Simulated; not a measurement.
The cell is Zn3HgS4, ordered on the zincblende lattice (I-42m) with 8 atoms a cell; cell and atoms were relaxed with r2SCAN. Space group I-42m (No. 121), tetragonal; a = 5.525 Å, c = 11.001 Å in the conventional setting, 20.99 Å³ an atom. Zn has 4 S at 2.35 Å; S has 3 Zn at 2.33–2.35 Å and 1 Hg at 2.54 Å; Zn has 4 S at 2.33 Å; Hg has 4 S at 2.54 Å.

```
Zn S Hg
1.0
    -2.76246    2.76246    5.50025
     2.76246   -2.76246    5.50025
     2.76246    2.76246   -5.50025
Zn S Hg
3 4 1
Direct
  0.75000 0.25000 0.50000
  0.50000 0.50000 0.00000
  0.25000 0.75000 0.50000
  0.13465 0.60056 0.00000
  0.86535 0.86535 0.46591
  0.60056 0.13465 0.00000
  0.39944 0.39944 0.53409
  0.00000 0.00000 0.00000
```

The questions ask for values computed with a plane-wave code on this geometry. Non-magnetic throughout. Whether this structure exists isn't addressed.

Given (6×6×6 mesh): r2SCAN gives a direct gap of 1.72 eV at Γ.

Question: Estimate the gap with PBE on 6×6×6.

Answer: With PBE the gap is 1.28 eV and direct, at Γ. The gap differs by -0.44 eV from r2SCAN's.

Question: Estimate the gap with PBE+SOC on 6×6×6.

Answer: The PBE+SOC gap is direct at Γ: 1.27 eV. Spin-orbit coupling itself accounts for -0.010 eV. The gap differs by -0.45 eV from r2SCAN's.

Question: What does HSE06 give for the gap (4×4×4 mesh)?

Answer: With HSE06 the gap is 2.38 eV and direct, at Γ. The gap differs by +0.66 eV from r2SCAN's.

Question: How strongly does the crystal screen a field with clamped ions (r2SCAN)?

Answer: The electronic dielectric tensor ε∞ is 6.16 along x and y, 6.05 along z. Born charges, averaged over directions: Zn +2.05, S -2.16, Hg +2.47 e. The program notes that the ground state's band table doesn't vouch for all the bands that the response reads.

Only the levels marked +SOC include spin-orbit coupling.

The meshes of the hybrids are coarse, so their gaps aren't converged to the digits shown.

Time and hardware: 7 timed runs behind this (inputs of 8 atoms) took 9.3 s to 2.5 min of wall time each (median 57 s), on 2 threads of AMD EPYC 7R13 (Zen 3), plus one NVIDIA H100 GPU for 3 of the runs. Of these: PBE band structure, 22 s on 2 threads; r2SCAN single point, 24 s on 2 threads; PBE relaxation, 57 s on 2 threads; HSE06 single point, 65 s on one NVIDIA H100 GPU, with 2 threads; r2SCAN relaxation, 77 s on 2 threads. Each time covers all that its run computed. The hosts were shared, and the program was a development build.
